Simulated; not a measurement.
## What DFT gives for Rb₂PdCl₆

```
CELL_PARAMETERS angstrom
0.00000 4.95796 4.95796
4.95796 0.00000 4.95796
4.95796 4.95796 0.00000
ATOMIC_POSITIONS crystal
Cl 0.76200 0.23800 0.23800
Cl 0.23800 0.76200 0.23800
Cl 0.23800 0.76200 0.76200
Cl 0.76200 0.23800 0.76200
Cl 0.23800 0.23800 0.76200
Cl 0.76200 0.76200 0.23800
Pd 0.00000 0.00000 0.00000
Rb 0.25000 0.25000 0.25000
Rb 0.75000 0.75000 0.75000
```

Single point with LDA, spin-orbit coupling. Cutoff 420 eV, PAW datasets, 5×5×5 Γ-centred k mesh, fermi-dirac filling (width 0.1 eV).

The state carries no moments; the state need not be the lowest.

Problem. Where is the largest force?

Solution. The largest is on Cl1 (and as large on other atoms): 0.62 eV/Å, components (-0.62, 0.00, 0.00). It makes 0° with the line to a nearest neighbour, Pd7 at 2.36 Å, pointing towards it.

Problem. Is it stable against the elements?

Solution. -1.39 eV an atom against the elements' usual phases (free molecules for gases, crystals otherwise, with no correction for O₂ or N₂), so it is bound against them; other compounds may still compete. Relaxing would lower it.

Problem. Give the Bader charges.

Solution. Bader charges in e: Rb +0.85, Pd +0.87, Cl -0.43. In the mean Pd gives up most and Cl takes most.

Problem. Is the cell too large or too small?

Solution. The pressure is -3.6 GPa (compression positive), so with the atoms held at these fractions the cell would first shrink.

Problem. Metal or insulator? Give the gap.

Solution. The gap is 0.92 eV, indirect (the least direct gap found is 0.97 eV).

Problem. What is the character of the valence top and the conduction bottom?

Solution. Within 0.7 eV of the edges, the states project mainly on Cl p (89 %) below the gap and on Cl p (61 %) and Pd d (34 %) above it.

Origin: a known structure type with other elements, at an estimated volume, so it need not be a known compound.

Timing: the run behind this (9 atoms in its input) took 98 s of wall time on 4 threads (processor not recorded). The program was a development build.
